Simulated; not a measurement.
Theory: DFT PBE, scalar-relativistic, plane waves, PAW. All cells share a 420 eV cutoff and Γ-centred k meshes spaced at most about 0.3 Å⁻¹ (about 0.25 or finer for metals, 2π included). No spin polarisation in the final relaxations.

These are static total energies at zero pressure.

Two relaxed structures of MgCd2Te3:

A.

```yaml
crystal:
  lattice:
    - [4.31274, 0.00000, 0.00000]
    - [-2.15637, 3.73495, 0.00000]
    - [0.00000, 0.00000, 21.09390]
  atoms:
    - { symbol: Mg, position: [0.00000, 0.00000, 0.16473] }
    - { symbol: Mg, position: [0.00000, 0.00000, 0.83527] }
    - { symbol: Cd, position: [0.00000, 0.00000, 0.50000] }
    - { symbol: Cd, position: [0.00000, 0.00000, 0.00000] }
    - { symbol: Cd, position: [0.00000, 0.00000, 0.32987] }
    - { symbol: Cd, position: [0.00000, 0.00000, 0.67013] }
    - { symbol: Te, position: [0.33333, 0.66667, 0.08500] }
    - { symbol: Te, position: [0.33333, 0.66667, 0.41490] }
    - { symbol: Te, position: [0.33333, 0.66667, 0.75526] }
    - { symbol: Te, position: [0.66667, 0.33333, 0.24474] }
    - { symbol: Te, position: [0.66667, 0.33333, 0.58510] }
    - { symbol: Te, position: [0.66667, 0.33333, 0.91500] }
```

B.

```yaml
crystal:
  lattice:
    - [3.74465, 2.16197, 7.00834]
    - [-3.74465, 2.16197, 7.00834]
    - [0.00000, -4.32395, 7.00834]
  atoms:
    - { symbol: Mg, position: [0.50000, 0.50000, 0.50000] }
    - { symbol: Mg, position: [0.00000, 0.00000, 0.00000] }
    - { symbol: Cd, position: [0.16955, 0.16955, 0.16955] }
    - { symbol: Cd, position: [0.83045, 0.83045, 0.83045] }
    - { symbol: Cd, position: [0.33045, 0.33045, 0.33045] }
    - { symbol: Cd, position: [0.66955, 0.66955, 0.66955] }
    - { symbol: Te, position: [0.40763, 0.75000, 0.09237] }
    - { symbol: Te, position: [0.09237, 0.40763, 0.75000] }
    - { symbol: Te, position: [0.75000, 0.09237, 0.40763] }
    - { symbol: Te, position: [0.90763, 0.59237, 0.25000] }
    - { symbol: Te, position: [0.59237, 0.25000, 0.90763] }
    - { symbol: Te, position: [0.25000, 0.90763, 0.59237] }
```

Question: Which placement of the atoms is lower in energy, and by how much?

Answer: They are level within the accuracy (3 meV/atom apart, with A the lower in these runs). The two share one framework of sites and differ in which element sits where. A has Mg and Cd ordered on nickel arsenide sites, space group P-3m1 (No. 164), 28.3 Å³/atom and no gap on its mesh; B has Mg and Cd ordered on nickel arsenide sites, space group R-3c (No. 167), 28.4 Å³/atom and no gap. Counting Te atoms around Cd and Mg (those within 1.25 times the shortest such distance or 1.15 times the sum of covalent radii, 1.27 where that leaves under three), A and B both have Mg 6, Cd 6. In A, around Mg lie 6 Te at 3.00–3.01 Å and 2 Cd at 3.47–3.48 Å; Cd on a site of symmetry -3m is surrounded by 6 Te at 3.07 Å and 2 Cd at 3.59 Å; Te on its first site is surrounded by 3 Mg at 3.00 Å and 3 Cd at 3.07 Å; 4 more sites not described. In B, around Mg lie 6 Te at 3.02 Å and 2 Cd at 3.56 Å; Cd has 6 Te at 3.06–3.07 Å, 1 Cd at 3.38 Å and 1 Mg at 3.56 Å; Te has 2 Mg at 3.02 Å and 4 Cd at 3.06–3.07 Å. Both come from invented guesses. A third cell relaxed alike, in P3m1, lies 157 meV/atom below the lower of the two.

The k mesh leaves some 4 meV/atom of noise in the energy of each metallic cell. These runs have no spin–orbit coupling, which can matter for Te. The zero gap of R-3c may come from the functional, which often closes small gaps, or the cell may be a true semimetal. Cells relaxed within their symmetry can be saddle points.

Cost: 3 of the runs behind this (PBE cell relaxation; inputs of 6 to 12 atoms) took 3 to 13 min of wall time each, on one thread of Intel Xeon at 2.5 GHz (Skylake/Cascade Lake). Launch command: `dft run input.yaml --threads 1 --pin off --max-ram 2560MiB --backend cpu --events-out ev --progress --plain --runs-dir out`. The hosts were shared with other jobs. The program was a development build.
